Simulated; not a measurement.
# What a trial cell of Ga3As relaxes into

Computed with DFT r2SCAN, scalar-relativistic, plane waves, PAW. Cutoff 500 eV, Γ-centred k mesh, Gaussian smearing, no spin polarisation in the final step.

A relaxed cell is given with its space group left out.

```yaml
crystal:
  lattice:
    - [5.83848, 0.00000, 0.00000]
    - [-2.91924, 5.05627, 0.00000]
    - [0.00000, 0.00000, 5.04854]
  atoms:
    - { symbol: Ga, position: [0.83311, 0.66622, 0.25000] }
    - { symbol: Ga, position: [0.16689, 0.83311, 0.75000] }
    - { symbol: Ga, position: [0.33378, 0.16689, 0.25000] }
    - { symbol: Ga, position: [0.16689, 0.33378, 0.75000] }
    - { symbol: Ga, position: [0.83311, 0.16689, 0.25000] }
    - { symbol: Ga, position: [0.66622, 0.83311, 0.75000] }
    - { symbol: As, position: [0.33333, 0.66667, 0.25000] }
    - { symbol: As, position: [0.66667, 0.33333, 0.75000] }
```

The zero of energy is the elements' standard structures at the same level; no fitted shifts are applied.

Task: What space group does it have?

Result: P6_3/mmc (No. 194). Conventional cell: a = 5.838 Å, c = 5.049 Å. Around Ga lie 8 Ga at 2.92–3.04 Å and 4 As at 2.92–3.03 Å; around As lie 12 Ga at 2.92–3.03 Å.

Task: How far does it lie from the elements in energy?

Result: 0.21 eV/atom.

Task: Is it a metal?

Result: Yes, bands cross the Fermi level on the 6×6×8 mesh.

The final run used a 6×6×8 mesh on its 8-atom cell and 0.10 eV smearing. For metals, differences of a few meV/atom aren't resolved. The cell came from a trial start, so Ga3As may not exist in this structure.

Cost: 3 runs of about 13 core-minutes in all, on Arm Neoverse V2 (shared hosts).